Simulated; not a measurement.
Theory: DFT PBE, scalar-relativistic, plane waves, PAW. Settings: cutoff 420 eV, Γ-centred meshes spaced at most about 0.3 Å⁻¹, and about 0.25 Å⁻¹ or finer for metals (2π included), Gaussian smearing. Spin is collinear in cells that carry moments; the others ran without spin or lost their moments.

All energies are static (0 K, no zero-point motion).

Compare these two cells of Ti3H, each relaxed at this level.

1. (no moments)

```
Ti H
1.0
     3.97524    0.00000    0.00000
     0.00000    3.97524    0.00000
     0.00000    0.00000    3.97524
Ti H
3 1
Direct
  0.00000 0.50000 0.50000
  0.50000 0.00000 0.50000
  0.50000 0.50000 0.00000
  0.50000 0.50000 0.50000
```

2. (parallel moments up to 0.5 μB)

```
Ti H
1.0
     0.00000    3.08421    3.08421
     3.08421    0.00000    3.08421
     3.08421    3.08421    0.00000
Ti H
3 1
Direct
  0.25000 0.25000 0.25000
  0.75000 0.75000 0.75000
  0.50000 0.50000 0.50000
  0.00000 0.00000 0.00000
```

Task: Which would you expect to be lower, and how large is the difference?

Result: Cell 1 is lower, by 0.35 eV/atom. Cell 1 has the anti-ReO3 type, space group Pm-3m (No. 221), 15.7 Å³/atom and no gap on its mesh; cell 2 has the BiF3 (D0_3) type, space group Fm-3m (No. 225), 14.7 Å³/atom and no gap. Counting Ti atoms around H (those within 1.25 times the shortest such distance or 1.15 times the sum of covalent radii, 1.27 where that leaves under three; a plus sign parts nearer from farther groups), cell 1 has H 6 and cell 2 has H 8+6. Their magnetic states differ too. The lower one is the more open, so pressure narrows the difference. Even the lower one lies +0.42 eV/atom against the reference forms of the elements (uncorrected), so neither is stable at this level. In cell 1, Ti is surrounded by 2 H at 1.99 Å and 8 Ti at 2.81 Å; H has 6 Ti at 1.99 Å. In cell 2, around Ti on a site of symmetry -43m lie 4 H at 2.67 Å, 4 Ti at 2.67 Å and 6 Ti at 3.08 Å; Ti on a site of symmetry m-3m has 8 Ti at 2.67 Å and 6 H at 3.08 Å; around H lie 8 Ti at 2.67 Å and 6 Ti at 3.08 Å. Both come from invented guesses. The lowest form computed isn't among them: it has space group P-6m2 (No. 187), 13.4 Å³/atom and lies 0.50 eV/atom below the best shown.

With hydrogen, zero-point motion can shift such differences by 10 meV/atom or more. Another magnetic order may lie lower. Cells relaxed within their symmetry can be saddle points. Some structure types and database cells were kept out of the candidates from the start, so a known form may be missing.
